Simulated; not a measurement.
**ThCr2Si2-type ThRh2Si2**

Method: PBE, scalar-relativistic; no spin polarisation; PAW, 420 eV, 10×10×10 k-mesh, Gaussian smearing of 0.05 eV; PAW files: the program's generated set soft_2.

```yaml
crystal:
  lattice:
    - [-2.05815, 2.05815, 5.08282]
    - [2.05815, -2.05815, 5.08282]
    - [2.05815, 2.05815, -5.08282]
  atoms:
    - { symbol: Th, position: [0.00000, 0.00000, 0.00000] }
    - { symbol: Rh, position: [0.75000, 0.25000, 0.50000] }
    - { symbol: Rh, position: [0.25000, 0.75000, 0.50000] }
    - { symbol: Si, position: [0.37872, 0.37872, 0.00000] }
    - { symbol: Si, position: [0.62128, 0.62128, 0.00000] }
```

The start was a prototype's sites filled with these elements; the Crystallography Open Database holds the compound in this structure.

Cell and atoms are those of this level's equilibrium.

Path: Γ–X–P–N–Γ–M–S | S0–Γ | X–R | G–M, with Γ = (0.000, 0.000, 0.000), X = (0.000, 0.000, 0.500), P = (0.250, 0.250, 0.250), N = (0.000, 0.500, 0.000), M = (0.500, 0.500, -0.500), S = (0.291, 0.709, -0.291), S0 = (-0.291, 0.291, 0.291), R = (-0.082, 0.082, 0.500), G = (0.500, 0.500, -0.082) in reciprocal vectors of the calculation's cell.

Is it a metal or an insulator, and if it has a gap, where are the band edges on this path?

A metal: bands cross the Fermi level.

Bands as a text map, energy in eV from the Fermi level (dashes), each leg drawn with the same width:
```
  5.57 | *  ************ ****     *     **************   *  *** ******   ****
  5.14 |    *****      *** ** ** **     **  * ******    **  ********* *    * 
  4.71 |  ****   ******* *** * *** *  **  ***   *    ***  *          * *   **
  4.29 |**** *****          * *** *******    **   ***** ***************** *  
  3.86 | *        *******   ********    ******************            *******
  3.43 |                 ***               **********                  ******
  3.00 |*                   ***************    ******     **          ****   
  2.57 |*********************************************************************
  2.14 |************************ ********************   *********************
  1.71 |    * *****************          ****** ******      *****************
  1.29 |  **               *   *       **  ******    **                ******
  0.86 | *               *****  ***  **   **** *      ***            **  ****
  0.43 |***************** *   *   ***    *      **      ******************   
  0.00 |***-*------------------*-****************-**---*****-----------*--***
 -0.43 |   *             ********      * ****    ******               *    **
 -0.86 |  ***********   *        **   ****  **       ***    **********    ** 
 -1.29 |***  *       *****        *************        *****     ****     ***
 -1.71 | **   *********   *********  **       ***      ***  **********  **   
 -2.14 |*******************    ******          ***    *************   ****   
 -2.57 |*****            ***************       *************     ****** **   
 -3.00 | *  ******************** * *  *********  ***** **   ************* ***
 -3.43 |  * **************  ***** *    ************** *  *  *****************
 -3.86 |   ** ********************       ****************   *****************
 -4.29 |***  *              ** * ****        ********   ****         ******  
 -4.71 |**  *              ** *******************    *******         ********
 -5.14 |  ** * ******   *********               **    **    *********** *    
 -5.57 |     ************       **           ***  **** *    *********    **  
 -6.00 |  ***                     *   *******           **                 **
        Γ      X      P      N      Γ      M      SS       ΓX      RG       M
```

Scalar-relativistic only: spin–orbit splittings of the heavy atoms' levels are missing.

The PBE single point behind this (5 atoms in its input) took 37 s (wall time) on 4 threads of Arm Neoverse V1, with a peak memory of 0.93 GiB. The command was `dft run input.yaml --threads 4 --pin off --max-ram 8192MiB --backend cpu --events-out ev --progress --plain --runs-dir out`. The host was shared, and the program was a development build.
